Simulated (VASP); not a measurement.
Wanted: the native input for a VASP 6.6.1 run.

```yaml
Task: single point
Functional: PBEsol
Potentials_or_basis: VASP PAW PBE potentials, release 64 (Tb, Te)
Cutoff: 520 eV
k_mesh: 5 × 5 × 5
Occupations: gaussian, width 0.05 eV
Spin: collinear spin, typed start
Starting_moments: "[6.0, 0.0] μB"
Hubbard_terms: Tb f U = 3.0 eV
Dipole_correction: no
Further_INCAR_settings: ALGO = Normal; EDIFF = 1e-06; NBANDS = 24
```

The structure of TbTe lies in POSCAR:

```
TbTe
1.0
    0.0000000000      3.0550003100      3.0550003100
    3.0550003100      0.0000000000      3.0550003100
    3.0550003100      3.0550003100      0.0000000000
Tb Te
1 1
Direct
    0.5000000000      0.5000000000      0.5000000000
    0.0000000000      0.0000000000      0.0000000000
```

The cell comes from a database or a generator and needn't be the stable form of this composition.

These files were run (other wordings do the same):

INCAR

```
ALGO = Normal
EDIFF = 1E-6
ENCUT = 520
GGA = PS
ISIF = 2
ISMEAR = 0
ISPIN = 2
LASPH = T
LCHARG = F
LDAU = T
LDAUJ = 0 0
LDAUL = 3 -1
LDAUPRINT = 1
LDAUTYPE = 2
LDAUU = 3 0
LMAXMIX = 6
LORBIT = 11
LREAL = F
LWAVE = F
MAGMOM = 6 0
NBANDS = 24
NELM = 150
PREC = Accurate
SIGMA = 0.05
```

KPOINTS

```
k-points
0
Gamma
  5 5 5
```

Potentials or basis: VASP PAW PBE potentials, release 64 (Tb, Te).

Command:

```sh
$ cat potpaw_PBE.64/Tb/POTCAR potpaw_PBE.64/Te/POTCAR > POTCAR
$ mpirun -np 1 vasp_std > vasp.out
```

It gave:

```
Pressure                                              : 0.4 GPa
Band gap on the k mesh                                : none (metal or under the smearing width)
Net moment                                            : 5.77 μB per cell
Site moments                                          : Tb +5.66; Te -0.02 μB
Valence electrons inside the program's atomic spheres : Tb 16.32; Te 3.53
```

Caveat: the magnetic or orbital state may not be the lowest; the PAW data sets were made with another functional, which shifts forces and pressure a little; spin-orbit coupling is left out, which moves the levels of the heavy elements.

Wall time 24 s on 1 thread of AMD EPYC 9R45 96-Core Processor (Zen 5) (shared host), peak memory 0.19 GiB.
